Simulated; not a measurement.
# WO2: one run, from forces to fields

The system is WO2, a borrowed structure type, volume estimated. Wanted, at the geometry given: its forces and stress, its levels, and how its atoms share the electrons.

Program: an electronic-structure code. Level of theory: DFT, PBE, with U_eff = 2.09 eV on W d, spin-orbit coupling, plane waves, PAW. These are calculated values, not measurements.

## Step 1: Geometry

The structure is tetragonal, space group P4_2/mnm (No. 136). Conventional cell: a = 4.801 Å, b = 4.801 Å, c = 3.156 Å, α = 90.00°, β = 90.00°, γ = 90.00°. W (site symmetry mmm) is surrounded by 6 O at 2.06 Å. O (site symmetry m2m) is surrounded by 3 W at 2.06 Å.

Symmetry-reduced, conventional setting; the input below types the cell that was run:

```cif
data_structure
_symmetry_space_group_name_H-M 'P4_2/mnm'
_symmetry_Int_Tables_number 136
_cell_length_a 4.8009
_cell_length_b 4.8009
_cell_length_c 3.1559
_cell_angle_alpha 90.000
_cell_angle_beta 90.000
_cell_angle_gamma 90.000
_cell_volume 72.74
loop_
_atom_site_label
_atom_site_type_symbol
_atom_site_symmetry_multiplicity
_atom_site_Wyckoff_symbol
_atom_site_fract_x
_atom_site_fract_y
_atom_site_fract_z
_atom_site_occupancy
W1 W 2 a 0.00000 0.00000 0.00000 1
O1 O 4 f 0.30400 0.30400 0.00000 1
```

Its first density is an earlier solution for the same cell, read from a checkpoint. In it: no atom with a moment over 0.3 μB.

## Step 2: The run

Input file input.yaml:

```yaml
crystal:
  lattice:
    - [4.80091748, 0.0, 0.0]
    - [0.0, 4.80091748, 0.0]
    - [0.0, 0.0, 3.15589116]
  atoms:
    - { symbol: W, position: [0.0, 0.0, 0.0] }
    - { symbol: W, position: [0.5, 0.5, 0.5] }
    - { symbol: O, position: [0.304, 0.304, 0.0] }
    - { symbol: O, position: [0.696, 0.696, 0.0] }
    - { symbol: O, position: [0.804, 0.196, 0.5] }
    - { symbol: O, position: [0.196, 0.804, 0.5] }
kpoints:
  mp_grid: { grid: [4, 4, 6], shift: [0.5, 0.5, 0.5] }
  band_path:
    path:
      - [0.0, 0.0, 0.0]
      - [0.0, 0.5, 0.0]
      - [0.5, 0.5, 0.0]
      - [0.0, 0.0, 0.0]
      - [0.0, 0.0, 0.5]
      - [0.0, 0.5, 0.5]
      - [0.5, 0.5, 0.5]
      - [0.0, 0.0, 0.5]
    npoints: 7
magnetization:
  noncollinear: true
  spin_orbit: true
scf:
  occupations: { method: fermi_dirac, width: 0.0254 }
  lower_state_search: "off"
  max_iter: 200
hamiltonian:
  pseudopotentials: { kind: paw_fr }
  xc: pbe
  hubbard:
    projectors: all-electron-ortho-atomic
    sites: [{ species: W, l: d, u_eff: 2.09 }]
basis:
  ecutwfc: 420
  fft_grid_basis: typed
output:
  forces: true
  stress: true
  eigenvalues: true
  bader: true
  populations: true
  elf: true
  write_potential: true
  volumetric_format: npy
  dos:
    e_range: [-12, 8]
    de: 0.05
    projected: { site_lists: { O: [O], W: [W] } }
    method: { smearing: { sigma: 0.1, scheme: gaussian } }
checkpoint:
  read: saved_state
```

Standard output, cut to the lines that bear on the results:

```text
Warning: checkpoint.read: basis.xc_grid differs: saved 1, current 2 (points along each axis for each point of the dense box; where the key is left out runs that use forces, runs that use the stress, dielectric runs by a finite field, finite-displacement phonons, runs of [...]
Warning: RAYON_NUM_THREADS=2 ignored (pool sized by the plan → 2); use --threads N
W: projections on atomic orbitals take those of the free atom [Kr 4d10 4f14] 5s2 5p6 5d4 6s2, of charge +0.00 (hamiltonian.pseudopotentials.projection_atoms); the dataset's partial waves leave at most 1.4e-6 of an orbital's norm unspanned inside its sphere
O: projections on atomic orbitals take those of the free atom [He] 2s2 2p4, of charge +0.00 (hamiltonian.pseudopotentials.projection_atoms); the dataset's partial waves leave at most 1.5e-11 of an orbital's norm unspanned inside its sphere
[...]
Pseudopotentials: kind: paw_fr
Pseudopotential: W, paw_fr, valence charge 14, recommended cutoff 420 eV (normal), W.paw#standard-fr
Pseudopotential: O, paw_fr, valence charge 6, recommended cutoff 420 eV (normal), O.paw#standard-fr
Functional definition: PBE
[...]
non-collinear run that drives no moment, with spin-orbit: no starting moment large enough to seed its density (crystal.atoms[].spin), no starting occupations that ask for one, no magnetisation constraint and no magnetic field, so the semilocal B_xc is pinned to zero
Crystal: 6 atoms, lattice volume = 72.740 Å³
Basis set: ecut = 420 eV, 1431 PW (Γ), exchange–correlation on 72×72×48 points (8 copies of the dense FFT grid, shifted against one another)
[...]
  shell 0: Tr N=4.0700  μ_S=(-0.0000, -0.0000, +0.0000)  μ_L=(+0.0000, +0.0000, +0.0000)  μ=(-0.0000, +0.0000, +0.0000)  ν=0.2789 along (+0.707, -0.707, +0.000)
  shell 1: Tr N=4.0700  μ_S=(+0.0000, -0.0000, +0.0000)  μ_L=(+0.0000, +0.0000, +0.0000)  μ=(+0.0000, +0.0000, +0.0000)  ν=0.2789 along (+0.707, +0.707, +0.000)
--- Forces (eV/Å), atoms counted from 1 ---
  atom   1  W      0.00000000    -0.00000000     0.00000000
  atom   2  W      0.00000000     0.00000000     0.00000000
  atom   3  O     -0.67116007    -0.67116007     0.00000000
  atom   4  O      0.67116007     0.67116007     0.00000000
  atom   5  O     -0.67116007     0.67116007     0.00000000
  atom   6  O      0.67116007    -0.67116007     0.00000000
[...]
--- Stress (GPa, compression-positive) ---
       -5.728543       0.000000       0.000000
        0.000000      -5.728543       0.000000
        0.000000       0.000000     -17.037720
  P = ⅓ Tr σ = -9.4983 GPa (-94.983 kbar)
--- Band table (eV; the first three rows and the last of 9) ---
[...]
Occupation matrices written to <dir>
--- Löwdin populations: 6 sites ---
  site symbol       q [e]
     0      W     12.5362
     1      W     12.5362
     2      O      6.6782
     3      O      6.6782
     4      O      6.6782
     5      O      6.6782
  spilling = 0.004134 (of n_electrons = 52.000000)
--- Bader charges: 6 sites ---
  site symbol  charge [e]  shift [e]  m_x [muB]  m_y [muB]  m_z [muB]
     0      W      2.3736     0.0004     0.0000     0.0000     0.0000
     1      W      2.3736     0.0004     0.0000     0.0000     0.0000
     2      O     -1.1868     0.0002     0.0000     0.0000     0.0000
     3      O     -1.1868     0.0002     0.0000     0.0000     0.0000
     4      O     -1.1868     0.0002     0.0000     0.0000     0.0000
     5      O     -1.1868     0.0002     0.0000     0.0000     0.0000
  estimated error of the sums over rays = 3.6e-4 e
```

It took 1.7 min on 2 threads of an x86-64 CPU, shared host; peak memory 0.94 GiB.

## Step 3: Forces on the atoms, stress on the cell

The largest forces, with each atom's nearest neighbour:

| atom | force (eV/Å) | nearest | distance (Å) | direction |
| --- | --- | --- | --- | --- |
| O4 | 0.949 | W1 | 2.06 | (others are as near) |
| O6 | 0.949 | W2 | 2.06 | (others are as near) |
| O5 | 0.949 | W2 | 2.06 | (others are as near) |
| O3 | 0.949 | W1 | 2.06 | (others are as near) |

Diagonalising the stress gives -17.04, -5.73, -5.73 GPa, so P = -9.50 GPa (positive in compression).

## Step 4: Bands along the path

From bands.tsv, levels at the corners of the path, in eV from the Fermi level:

| point | band 52 | band 53 | band 54 | band 55 | band 56 | band 57 |
| --- | --- | --- | --- | --- | --- | --- |
| Γ | -1.07 | -0.41 | -0.41 | 0.15 | 0.15 | 0.32 |
| X | -0.64 | 0.60 | 0.60 | 0.60 | 0.60 | 1.41 |
| M | -1.27 | 0.15 | 0.15 | 0.15 | 0.15 | 1.55 |
| Γ | -1.07 | -0.41 | -0.41 | 0.15 | 0.15 | 0.32 |
| Z | 0.17 | 0.50 | 0.50 | 0.50 | 0.50 | 1.57 |
| R | -1.09 | 0.49 | 0.49 | 0.86 | 0.86 | 1.63 |
| A | -0.18 | 0.23 | 0.23 | 0.23 | 0.23 | 1.39 |
| Z | 0.17 | 0.50 | 0.50 | 0.50 | 0.50 | 1.57 |

The same bands between the corners:

```
distance (1/Å)  band 54  band 55
          0.00    -0.41     0.15
          0.19    -0.25     0.25
          0.37     0.13     0.48
          0.56     0.50     0.63
          0.75     0.58     0.58
          0.93     0.44     0.44
          1.12     0.24     0.24
          1.31     0.15     0.15
          1.57     0.15     0.44
          1.84     0.05     0.47
          2.10    -0.33     0.20
          2.38    -0.42     0.20
          2.66    -0.23     0.54
          2.95     0.32     0.88
          3.23     0.50     0.50
          3.42     0.41     0.70
          3.60     0.45     0.81
          3.79     0.48     0.85
          3.98     0.48     0.85
          4.16     0.45     0.76
          4.35     0.33     0.52
          4.54     0.23     0.23
          4.80     0.15     0.63
          5.07     0.22     0.72
          5.33     0.37     0.65
```

## Step 5: Density of states

States per cell by energy window, from dos.tsv and pdos.tsv (Gaussian smearing of 0.1 eV; eV from the Fermi level):

| from | to | total | O p | W d |
| --- | --- | --- | --- | --- |
| -8.0 | -7.0 | 5.70 | 3.96 | 1.53 |
| -7.0 | -6.0 | 3.45 | 2.64 | 0.64 |
| -6.0 | -5.0 | 5.09 | 4.28 | 0.63 |
| -5.0 | -4.0 | 5.61 | 5.00 | 0.51 |
| -4.0 | -3.0 | 1.12 | 1.08 | 0.03 |
| -3.0 | -2.0 | 0.00 | 0.00 | 0.00 |
| -2.0 | -1.0 | 0.38 | 0.04 | 0.32 |
| -1.0 | 0.0 | 3.59 | 0.48 | 3.02 |
| 0.0 | 1.0 | 4.37 | 0.71 | 3.56 |
| 1.0 | 2.0 | 3.30 | 0.71 | 2.48 |
| 2.0 | 3.0 | 0.46 | 0.12 | 0.27 |

## Step 6: How the electrons are shared

By element, from the tables in the log (a charge is positive for electrons lost):

| element | atoms | Bader charge (e) | Bader volume (Å³) | Löwdin charge (e) |
| --- | --- | --- | --- | --- |
| W | 2 | +2.37 | 11.9 | +1.46 |
| O | 4 | -1.19 | 12.2 | -0.68 |

Löwdin charges rest on a small set of atomic orbitals that misses 0.4 % of the electrons, so they need not add up to the cell's charge and can differ from Bader's even in sign.

## Step 7: Maps of the fields

Maps in the plane spanned by a and b at height 0.000 along c (axes of the input's cell), one cell: a runs left to right (15 points from zero), b bottom to top (15 points), 90° apart. Inside the augmentation spheres the fields are the smooth ones.

Valence density. Values in e/Å³, 15 rows by 15 columns:
```
5.31 5.19 2.64 0.61 0.18 0.08 0.04 0.03 0.06 0.11 0.20 0.30 0.61 2.41 5.02
3.41 2.64 1.07 0.34 0.14 0.07 0.04 0.06 0.15 0.36 0.65 0.75 0.66 1.01 2.41
0.77 0.61 0.34 0.18 0.10 0.06 0.06 0.12 0.39 1.24 2.79 2.78 1.38 0.66 0.61
0.22 0.18 0.14 0.10 0.07 0.06 0.08 0.20 0.73 3.09 6.65 6.37 2.78 0.75 0.30
0.10 0.08 0.07 0.06 0.06 0.07 0.11 0.24 0.80 3.27 6.77 6.65 2.79 0.65 0.20
0.05 0.04 0.04 0.06 0.08 0.11 0.14 0.23 0.54 1.54 3.27 3.09 1.24 0.36 0.11
0.03 0.03 0.06 0.12 0.20 0.24 0.23 0.23 0.32 0.54 0.80 0.73 0.39 0.15 0.06
0.03 0.06 0.15 0.39 0.73 0.80 0.54 0.32 0.23 0.23 0.24 0.20 0.12 0.06 0.03
0.05 0.11 0.36 1.24 3.09 3.27 1.54 0.54 0.23 0.14 0.11 0.08 0.06 0.04 0.04
0.10 0.20 0.65 2.79 6.65 6.77 3.27 0.80 0.24 0.11 0.07 0.06 0.06 0.07 0.08
0.22 0.30 0.75 2.78 6.37 6.65 3.09 0.73 0.20 0.08 0.06 0.07 0.10 0.14 0.18
0.77 0.61 0.66 1.38 2.78 2.79 1.24 0.39 0.12 0.06 0.06 0.10 0.18 0.34 0.61
3.41 2.41 1.01 0.66 0.75 0.65 0.36 0.15 0.06 0.04 0.07 0.14 0.34 1.07 2.64
5.31 5.02 2.41 0.61 0.30 0.20 0.11 0.06 0.03 0.04 0.08 0.18 0.61 2.64 5.19
3.54 5.31 3.41 0.77 0.22 0.10 0.05 0.03 0.03 0.05 0.10 0.22 0.77 3.41 5.31
```

ELF less spin currents. Ten even steps from '0' (0.01) to '9' (0.82):
```
488420000332277
885210004798327
442100027999932
121000049956982
100000138945993
000001126999973
000243212689740
004798621234200
037999962110000
139954983100000
128965994000012
423999972000124
872389740001258
477223300002488
048411000011484
```

Atoms within 0.2 Å of the plane, in fractions of a and b: W at (0.00, 0.00), O at (0.30, 0.30), O at (0.70, 0.70).

Along short contacts, where the density is least:

| contact | length (Å) | minimum at (fraction) | density (e/Å³) | ELF less spin currents |
| --- | --- | --- | --- | --- |
| W1–O3 | 2.064 | 0.53 | 0.710 | 0.23 |

```
fraction  W1–O3
     0.2   5.22
     0.3   3.41
     0.4   1.43
     0.5   0.72
     0.6  0.933
     0.7   1.95
     0.8   4.36
```

(Smooth valence density in e/Å³ at fractions of each contact.)

## Step 8: What came out

| quantity | value |
| --- | --- |
| largest force | 0.949 eV/Å on O |
| pressure | -9.5 GPa |
| character | metal |
| density of states, mean within 0.25 eV of the Fermi level | 3.1 per eV per cell |
| Bader charges | W +2.37, O -1.19 e |

What this shows: It is a metal; within 0.25 eV of the Fermi level the density of states averages 3.1 per eV per cell, mostly W d (83 %) and O p (15 %). The pressure of -9.5 GPa says the cell is too large, and unequal principal stresses would change its shape. By Bader's partition W gives up most (+2.37 e) and O takes most (-1.19 e). O feels the largest force, 0.95 eV/Å, so the positions are not relaxed.

Caveats: started without moments under time reversal, so no moment could form; the k mesh is coarse if the cell is a metal; a Hubbard term without moments, so a magnetic state may lie lower.
